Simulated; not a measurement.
The calculation used DFT PBE, scalar-relativistic, plane waves, PAW. Settings: cutoff 420 eV, Γ-centred meshes spaced at most about 0.3 Å⁻¹, and about 0.25 Å⁻¹ or finer for metals (2π included), Gaussian smearing. Collinear spin in cells that started with moments and kept them past the coarse steps, no spin elsewhere.

Temperature and zero-point effects are left out. All come from trial cells, and lower structures may exist.

Problem. Order these relaxed structures of NiPt3 by energy, lowest first, with the energy over the lowest of them.
A.

Space group P-6m2 (No. 187). a = 2.746 Å, b = 2.746 Å, c = 9.033 Å, α = 90.00°, β = 90.00°, γ = 120.00°
| atom | site | symmetry | x | y | z |
| --- | --- | --- | --- | --- | --- |
| Ni | 1b | -6m2 | 0.0000 | 0.0000 | 0.5000 |
| Pt | 1a | -6m2 | 0.0000 | 0.0000 | 0.0000 |
| Pt | 2h | 3m. | 0.3333 | 0.6667 | 0.2681 |

B.

Space group P4/mmm (No. 123). a = 2.767 Å, b = 2.767 Å, c = 7.599 Å, α = 90.00°, β = 90.00°, γ = 90.00°
```csv
atom,site,symmetry,x,y,z
Ni,1a,4/mmm,0.0000,0.0000,0.0000
Pt,2h,4mm,0.5000,0.5000,0.2295
Pt,1b,4/mmm,0.0000,0.0000,0.5000
```

Solution. B (0 meV/atom), A (74 meV/atom). Forms: B Ni and Pt ordered on fcc sites, P4/mmm, moments up to 0.9 μB; A Ni and Pt ordered on hcp sites, P-6m2, moments up to 0.9 μB. Counting all near atoms (those within 1.25 times the shortest distance at each site): B has Ni 12, Pt 12; A has Ni 12, Pt 12.

These runs have no spin–orbit coupling, which can matter for Pt. Another magnetic order may lie lower. Cells relaxed within their symmetry can be saddle points. Some candidate types were left out of the draw beforehand, so a known form may be missing.

Cost: of two of the runs behind this (PBE cell relaxation; inputs of 4 atoms), the shorter took 2.5 min of wall time and the longer 4.1 min, on one thread of AMD EPYC 9R45 (Zen 5). Launch command: `dft run input.yaml --threads 1 --pin off --max-ram 2560MiB --backend cpu --events-out ev --progress --plain --runs-dir out`. The hosts were shared with other jobs. The program was a development build.
